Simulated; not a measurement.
An input:

```yaml
crystal:
  lattice:
    - [2.8106330577, 0.0, 0.0]
    - [-1.4053165289, 2.4340796287, 0.0]
    - [0.0, 0.0, 9.1334376214]
  atoms:
    - { symbol: Ga, position: [0.0, 0.0, 1.0] }
    - { symbol: Ga, position: [1.0, 1.0, 0.5] }
    - { symbol: Ga, position: [0.3333333333, 0.6666666667, 0.25] }
    - { symbol: Ga, position: [0.6666666667, 0.3333333333, 0.75] }
hamiltonian:
  xc: pbesol
  pseudopotentials:
    kind: paw
    paw:
      Ga: "pseudopotentials/Ga.paw"
basis:
  ecutwfc: 420
  fft_grid_basis: typed
kpoints:
  mp_grid: { grid: [14, 14, 4], shift: [0, 0, 0] }
magnetization:
  spin_polarized: false
scf:
  occupations: { method: fermi_dirac, width: 0.1 }
  lower_state_search: "off"
output:
  stress: true
```

and its output:

```
Warning: the record states the generating functional pbe (its physics header spells it `PBE`), which answers neither for hamiltonian.xc's functional nor for the pbesol family's — results may be inconsistent (PPs are generated against a specific XC)
Engine: dft, aarch64-unknown-linux-gnu
Pseudopotentials: kind: paw
Pseudopotential: Ga, paw, valence charge 13, recommended cutoff 420 eV (normal) 
Functional definition: PBEsol
  exchange = pbesol_x
  correlation = pbesol_c
Crystal: 4 atoms, lattice volume = 62.485 Å³
Basis set: ecut = 420 eV, 1231 PW (Γ)
Bands: 30, of which v1, the nominal top of the filled ones, is band 26 counted from 1 (25 counted from 0)
Symmetry: 24 space group operations
Space group: P63/mmc (ITA 194), of the structure as read, at distance tolerance 4.0e-5 Å
k-points: 72 of 784
Non-local potential: Ga, projectors of the file, l = 0: 2, l = 1: 2, l = 2: 3, l = 3: 1
PAW form: soft (Blöchl's): semilocal exchange-correlation on the pseudo side does not see the compensation charge
PAW frozen core: Ga, regenerated for the run's functional, and the local potential with it (the file was generated under x = pbe(κ = 0.804, μ = 0.2195149727645171), c = pbe(β = 0.06672455060314922))
PAW one-centre angular grid: Ga, 590 points (default); XC on 64 Gauss nodes
Initial density: superposition of atomic densities (neutral atoms: chi_scale 0, normalization atom), corrected by the library's trained network
Initial wavefunctions: pseudopotential atomic-orbital guess
Functional: x = pbesol(κ = 0.804, μ = 0.12345679012345678), c = pbesol(β = 0.046)
SCF iter   1: F=—  HF=-14972.492512 eV  |F-HF|=—  |Δ(HF+E_count)|=         —  Δρ=3.17e-3  dr2=2.27e-3  ethr=1.77e-3  ⟨swp⟩=5.5  Hψ=17242  notcnv=0  defer=14
automatic band count: the SCF goes on with 34 bands, as 30 were too few: the levels above may hold too much charge
SCF iter   2: F=—  HF=-14972.489816 eV  |F-HF|=—  |Δ(HF+E_count)|=   2.70e-3  Δρ=1.27e-3  dr2=3.57e-4  ethr=4.37e-6  ⟨swp⟩=2.0  Hψ=4591  notcnv=0  defer=20
SCF iter   3: F=—  HF=-14972.489799 eV  |F-HF|=—  |Δ(HF+E_count)|=   1.68e-5  Δρ=6.93e-4  dr2=1.26e-4  ethr=6.86e-7  ⟨swp⟩=1.0  Hψ=2353  notcnv=0  defer=20
SCF iter   4: F=—  HF=-14972.489766 eV  |F-HF|=—  |Δ(HF+E_count)|=   3.27e-5  Δρ=8.67e-5  dr2=2.13e-6  ethr=2.41e-7  ⟨swp⟩=2.9  Hψ=4252  notcnv=0  defer=20
SCF iter   5: F=—  HF=-14972.489766 eV  |F-HF|=—  |Δ(HF+E_count)|=   5.95e-7  Δρ=4.48e-5  dr2=9.91e-7  ethr=4.10e-9  ⟨swp⟩=2.0  Hψ=4228  notcnv=0  defer=20
SCF iter   6: F=—  HF=-14972.489765 eV  |F-HF|=—  |Δ(HF+E_count)|=   9.75e-7  Δρ=1.98e-5  dr2=1.25e-7  ethr=1.91e-9  ⟨swp⟩=2.0  Hψ=4228  notcnv=0  defer=20
SCF iter   7: F=-14972.489765 eV  HF=-14972.489765 eV  |F-HF|=3.08e-8  |Δ(HF+E_count)|=   1.43e-8  Δρ=7.03e-6  dr2=1.69e-8  ethr=1.92e-10  ⟨swp⟩=4.0  Hψ=8362  notcnv=0
SCF 1 converged in 7 iterations: F = -14972.489765 eV  dr2 = 1.69e-8
SCF converged after 7 iterations
Free energy (F): -14972.489765 eV
Harris-Foulkes:  -14972.489765 eV  (|F-HF|=3.08e-8)
Internal energy: -14972.441671 eV  (E = F + TS)
E sigma→0 (E₀):  -14972.465718 eV
Entropy (-TS):   -0.048094 eV (-12.023 meV/atom)
Fermi energy:    12.419571 eV
--- Per-component energies (eV) ---
  E_band       = -16.263892
  E_kinetic    = 467.987533
  E_local      = -6583.247160  (includes V_loc(G=0)·N_el)
  E_nonlocal   = 1694.460785
  E_hartree    = 3133.367568
  E_xc         = -280.435705
  E_vxc        = -239.961867  (∫ρ·V_xc dr)
  E_paw        = -7784.702107  (= ΣΔE_a)
  E_vpaw       = -1622.224559  (= ΣTr[D̂ρ^β])
  E_aug_tail   = -0.000395  (compensation charges beyond the density's cutoff)
  E_ewald      = -5623.324100
  E_core_change = 3.451911  (= ΣΔE_core)
  E_smearing   = -0.048094  (= −TS)
  E_closure    = -0.000000  (closes the sum)
  Σ components = -14972.489765   (vs F -14972.489765, Δ=0.00e0)
--- Stress (GPa, compression-positive) ---
        9.777424       0.000000       0.000000
       -0.000000       9.777424       0.000000
        0.000000       0.000000      11.445062
  P = ⅓ Tr σ = 10.3333 GPa (103.333 kbar)
```

Run time: the PBEsol equation of state behind this (4 atoms in its input) took 4.1 s of wall time on 2 threads (processor not recorded). The program was a development build.
